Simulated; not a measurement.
All numbers below come from DFT PBE, scalar-relativistic, plane waves, PAW. Settings: cutoff 420 eV, Γ-centred meshes spaced at most about 0.3 Å⁻¹, and about 0.25 Å⁻¹ or finer for metals (2π included), Gaussian smearing. No spin polarisation in the final relaxations.

These are static total energies at zero pressure. All come from trial cells, and lower structures may exist.

**Question.** These unrelaxed guesses for Zr₂TiN₃ are each relaxed within their symmetry. Order them by the energy at which they end, lowest first.
A.

```
Zr Ti N
1.0
     3.27978    0.00000    0.00000
    -1.63989    2.84038    0.00000
     0.00000    0.00000   16.94872
Zr Ti N
4 2 6
Direct
  0.33333 0.66667 0.91667
  0.33333 0.66667 0.58333
  0.66667 0.33333 0.08333
  0.66667 0.33333 0.41667
  0.33333 0.66667 0.25000
  0.66667 0.33333 0.75000
  0.00000 0.00000 0.83333
  0.00000 0.00000 0.16667
  0.00000 0.00000 0.50000
  0.00000 0.00000 0.00000
  0.00000 0.00000 0.33333
  0.00000 0.00000 0.66667
```

B.

```
Zr Ti N
1.0
    -1.66934    1.66934    7.08240
     1.66934   -1.66934    7.08240
     1.66934    1.66934   -7.08240
Zr Ti N
2 1 3
Direct
  0.66667 0.66667 0.00000
  0.33333 0.33333 0.00000
  0.00000 0.00000 0.00000
  0.83333 0.83333 0.00000
  0.50000 0.50000 0.00000
  0.16667 0.16667 0.00000
```

**Answer.** B (ends in I4/mmm, 0 meV/atom), A (ends in P6_3/mmc, 71 meV/atom).

Cells relaxed within their symmetry can be saddle points. Some candidate types were left out of the draw beforehand, so a known form may be missing.

Time and hardware: of two of the runs behind this (PBE cell relaxation; inputs of 6 to 12 atoms), the shorter needed 1.8 min of wall time and the longer 2.8 min, on one thread of Intel Xeon at 2.6 GHz (Ice Lake). Launch command: `dft run input.yaml --threads 1 --pin off --max-ram 2560MiB --backend cpu --events-out ev --progress --plain --runs-dir out`. The hosts were shared, and the program was a development build.
